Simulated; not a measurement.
# Structures of K$_{3}$Ge: which is lowest?

Plane-wave DFT with scalar-relativistic PAW potentials, cutoff 420 eV, Γ-centred meshes chosen by cell and gap, Gaussian smearing with energies taken to zero width. Every cell was relaxed (cell and atoms) in a run of its own, within the symmetry of its start. Functional: PBE.

Relaxed structures (starts from databases or built by putting these elements on another compound's sites):
A. P4/mmm, 4 atoms in the computed cell, a = 5.535 Å, c = 5.476 Å; sites (symmetry × multiplicity) K 4/mmm × 1 + mmm. × 2, Ge 4/mmm × 1; start: built
B. Pm-3m, 4 atoms in the computed cell, a = 6.653 Å; sites (symmetry × multiplicity) K 4/mm.m × 3, Ge m-3m × 1; start: built
C. P6_3/mmc, 8 atoms in the computed cell, a = 6.088 Å, c = 10.954 Å; sites (symmetry × multiplicity) K -6m2 × 2 + 3m. × 4, Ge -6m2 × 2; start: built
D. Cmcm, 8 atoms in the computed cell, a = 6.501 Å, b = 20.347 Å, c = 6.548 Å; sites (symmetry × multiplicity) K m2m × 4 + m2m × 4 + m2m × 4, Ge m2m × 4; start: built

Question: Rank them by energy. Could pressure change the order?

Answer:
| structure | group | E − E(lowest) (meV/atom) | V (Å³/atom) | gap on mesh (eV) |
| --- | --- | --- | --- | --- |
| C | P6_3/mmc | 0.0 | 43.95 | 0.00 |
| D | Cmcm | 69 | 54.13 | 0.00 |
| B | Pm-3m | 82 | 73.62 | 0.00 |
| A | P4/mmm | 106 | 41.95 | 0.00 |

C is lowest, 69 meV/atom under D. A is denser by 2.00 Å³/atom, so pressure favours it: ΔE/ΔV, with ΔE in eV and 1 eV/Å³ = 160.2 GPa, gives about 8 GPa for equal enthalpy if both cells were rigid, a rough figure since the two compress differently. Other structures may lie lower than all of these, and vibrations aren't counted.

Time and hardware: 4 timed runs behind this (PBE cell relaxation; inputs of 4 to 8 atoms) needed 46 s to 1.9 min of wall time each, on one thread of Arm Neoverse V2 or Intel Xeon Platinum 8559C (Emerald Rapids). Launch command: `dft run input.yaml --threads 1 --pin off --max-ram 2560MiB --backend cpu --events-out ev --progress --plain --runs-dir out`. The hosts were shared, and the program was a development build.
